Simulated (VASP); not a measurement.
The system is TaBr5.

```
Ta Br
1.0
     3.58038    2.06713    5.14896
    -3.58038    2.06713    5.14896
     0.00000   -4.13427    5.14896
Ta Br
1 5
Cartesian
  0.0000 0.0000 0.0000
  0.0000 2.0671 5.1490
  -1.7902 -1.0336 5.1490
  1.7902 -1.0336 5.1490
  0.0000 0.0000 8.9315
  0.0000 0.0000 6.5154
```

The cell was built by a generator and needn't be a form met in nature.

- Program: VASP 6.6.1
- Task: relaxation of cell and atoms
- Functional: PBE
- Potentials or basis: VASP PAW PBE potentials, release 64 (Ta_pv, Br)
- Cutoff: 520 eV
- k mesh: 3 × 3 × 3
- Occupations: gaussian, width 0.15 eV
- Spin: no spin polarisation

At the start: pressure 9.2 GPa; volume 38.11 Å³/atom.

Where does the relaxation end?

Over 14 steps the energy falls by 1116.9 meV/atom and the volume is 44.88 Å³/atom (+17.8 %); space group R-3m (No. 166, to 0.05 Å).

The path:
```
step  energy change (eV)  largest force (eV/Å)  pressure (GPa)  volume (Å³)
   1              0.0000                1.5700            9.18       228.65
   2             -2.3669                0.6878            0.04       308.18
   3             -2.3904                0.5627           -0.81       327.84
   4             -2.3965                0.5936           -0.61       322.56
   5             -2.6395                0.7667           -0.78       317.33
   6             -3.6028                1.2304           -1.34       299.28
   7             -5.9293                1.9190           -0.33       254.59
   8             26.2843                2.0781           97.72       147.86
   9             -6.3107                1.1376            0.22       250.32
  10             -6.3770                0.8009            2.78       235.01
  11             -6.4281                0.9053            1.96       239.21
  12             -6.5958                0.3559            1.60       249.42
  13             -6.6099                0.0892            1.52       253.92
  14             -6.7016                0.0381           -0.01       269.28
```

Final structure:
```
Ta Br
1.0
     2.98844    1.72538    8.70416
    -2.98844    1.72538    8.70416
     0.00000   -3.45075    8.70416
Ta Br
1 5
Direct
  0.00000 0.00000 0.00000
  0.50000 0.50000 0.00000
  0.00000 0.50000 0.50000
  0.50000 0.00000 0.50000
  0.54450 0.54450 0.54450
  0.45550 0.45550 0.45550
```

Caveat: the k mesh is coarse (spacing up to 0.36 Å⁻¹), so the values aren't converged; the volume moved by over 15 % at a fixed basis, so the end points are rough.

Run time: the PBE cell relaxation behind this (6 atoms in its input) took 5 min of wall time on one MPI rank of Intel Xeon 6975P-C (Granite Rapids). Command: `mpirun -np 1 vasp_std > vasp.out`. The host was shared with other jobs, which can slow a run.
